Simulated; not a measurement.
Structure: an ordered 4-atom cell of Cd2TeO on the wurtzite lattice (P3m1), at its r2SCAN minimum. Space group P3m1 (No. 156), trigonal; conventional cell a = 4.036 Å, c = 6.931 Å, 24.45 Å³ an atom. O has 4 Cd at 2.15–2.37 Å; Te has 4 Cd at 2.75–2.86 Å; Cd has 1 O at 2.15 Å and 3 Te at 2.75 Å; Cd has 3 O at 2.37 Å and 1 Te at 2.86 Å.

The questions ask for values computed with a plane-wave code on this geometry. All values are calculated for a non-magnetic cell, which may be hypothetical.

Task: Is there a gap with PBE, and of what kind?

Result: With PBE the bands overlap by 0.46 eV (counted from 1, band 31 peaks at Γ and band 32 bottoms out at Γ–M (0.40 of the way from Γ)): no gap.

Task: Estimate the gap with PBE+SOC on 12×12×4.

Result: PBE+SOC gives no gap: the lowest nominally empty band dips 0.60 eV below the top of the last filled one (its bottom at Γ–M (0.40 of the way from Γ), the top at A), so the cell is a metal or semimetal at this level.

Task: What does r2SCAN give for the gap (12×12×4 mesh)?

Result: r2SCAN gives no gap: the lowest nominally empty band dips 0.41 eV below the top of the last filled one (its bottom at Γ–M (0.40 of the way from Γ), the top at Γ), so the cell is a metal or semimetal at this level.

Only the levels marked +SOC include spin-orbit coupling.

Where an edge lies off the special points, it is a point of the mesh or the k point where a search put PBE's edge or least direct gap, reused for the other functionals, whose own edges may lie a little apart; PBE's own value is read along its path and can be a few hundredths of an eV high.

Run times: 5 timed runs behind this (inputs of 4 atoms) needed 15 to 85 s of wall time each (median 47 s), on 2 threads (processor not recorded). For example: PBE band structure, 15 s; r2SCAN single point, 27 s; r2SCAN relaxation, 47 s; PBE relaxation, 85 s. Launch command: `dft run input.yaml --threads 2 --pin off --max-ram 2211MiB --backend cpu --events-out ev --progress --plain --runs-dir out`. This isn't a like-for-like benchmark. The program was a development build.
